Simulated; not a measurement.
## What a trial cell of ScAl₃N₃ relaxes into

Computed with DFT PBE, scalar-relativistic, plane waves, PAW. Cutoff 420 eV, Gaussian smearing, Γ-centred meshes. Cell and atoms relax first on a coarse mesh, the cell is then made exact in the group found at 0.06 to 0.08 Å, and last on a converged mesh; the steps can't lower the symmetry of their start. No spin polarisation.

A trial structure of ScAl₃N₃ was built thus: species swapped into a database cell of Ga3Te3As (Cm, No. 8), with N on the Ga sites, Al on the Te sites and Sc on the As sites. The dimensions are guesses.

Space group Cm (No. 8). a = 11.230 Å, b = 3.365 Å, c = 5.895 Å, α = 90.00°, β = 98.97°, γ = 90.00°
```csv
atom,site,symmetry,x,y,z
Sc,2a,m,0.0665,0.0000,0.6857
Al,2a,m,0.3091,0.0000,0.4186
Al,2a,m,0.0739,0.5000,0.1919
Al,2a,m,0.3047,0.5000,0.9663
N,2a,m,0.4980,0.5000,0.9834
N,2a,m,0.2509,0.0000,0.7371
N,2a,m,0.4969,0.0000,0.5169
```

Formation energies are uncorrected and refer to the elements' standard structures at the same level (N₂ as a molecule).

Question: Describe the relaxed structure.

Answer: The symmetry stays Cm (No. 8). The volume per atom shrinks by 15.5 %, from 15.7 to 13.3 Å³. The shortest distance goes from 2.02 Å (Sc–N) to 1.88 Å (Al–N). Conventional cell: a = 10.354 Å, b = 3.197 Å, c = 5.702 Å, β = 100.0°. Around Sc lie 4 N at 2.06–2.12 Å, 8 Al at 3.09–3.24 Å and 2 Sc at 3.20 Å; around Al on its first site lie 2 N at 1.89–1.97 Å, 5 Al at 3.03–3.25 Å and 3 Sc at 3.09–3.24 Å; Al on its second site has 3 N at 1.90–1.93 Å; Al on its third site has 3 N at 1.88–1.92 Å, 3 Sc at 3.10–3.23 Å and 5 Al at 3.15–3.22 Å; around N on its first site lie 3 Al at 1.88–1.93 Å and 1 Sc at 2.12 Å; 2 more sites not described.

```
Sc Al N
1.0
     5.17683   -1.59865    0.00000
     5.17683    1.59865    0.00000
    -0.99432    0.00000    5.61482
Sc Al N
1 3 3
Direct
  0.93958 0.93958 0.31682
  0.69887 0.69887 0.56887
  0.43458 0.43458 0.80471
  0.18122 0.18122 0.06289
  0.99778 0.99778 0.97889
  0.73452 0.73452 0.24028
  0.51345 0.51345 0.52754
```

Question: How does it come out in energy, and is it a metal?

Answer: The formation energy is −0.91 eV/atom and the gap on the 10×10×6 mesh of the 7-atom cell is 0 eV (a metal).

Whether it is stable depends on the other phases of the system, which aren't compared here.

The last run used Gaussian smearing of 0.10 eV. Symmetry constrained the relaxation, so the result can be a saddle point.

Wall-clock times with 7 atoms in the input, where recorded: PBE single point (2 runs), 58 s each; PBE cell relaxation (2 runs), 64 s to 5.4 min each. They ran on one thread of Arm Neoverse V1. Launch command: `dft run input.yaml --threads 1 --pin off --max-ram 2560MiB --backend cpu --events-out ev --progress --plain --runs-dir out`. This isn't a like-for-like benchmark. The hosts were shared, so the times are rough. The program was a development build.
